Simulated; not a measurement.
A run of the program:

File input.yaml:

```yaml
crystal:
  lattice:
    - [3.30628789, 0.0, 0.0]
    - [0.0, 3.35484189, 0.0]
    - [0.0, 0.0, 2.94334259]
  atoms:
    - { symbol: Zr, position: [0.0, 0.5, 0.14302014] }
    - { symbol: B, position: [0.5, 0.0, 0.76846692] }
hamiltonian:
  xc: pbe
  pseudopotentials: { kind: paw }
kpoints:
  mp_grid: { grid: [8, 8, 9] }
scf:
  occupations: { method: gaussian, width: 0.022 }
output:
  forces: true
  stress: true
  eigenvalues: true
  write_density: true
  write_potential: true
  elf: true
  volumetric_format: npy
```

Potentials or basis: built-in PAW.

The run is started by

```bash
$ dft run input.yaml --threads 2 --pin off --max-ram 5632MiB --backend cpu --events-out ev --progress --plain --runs-dir out
```

Hardware: 2 threads of Intel(R) Xeon(R) Processor @ 2.50GHz (Skylake/Cascade Lake), with other jobs on the host.

Question: Estimate the wall time of this run.

Answer: It took 6.2 s on 2 threads of Intel(R) Xeon(R) Processor @ 2.50GHz (Skylake/Cascade Lake) (shared host), peak memory 0.39 GiB. Counts: scf iterations 6, plane waves 657, k points 125, bands 12.
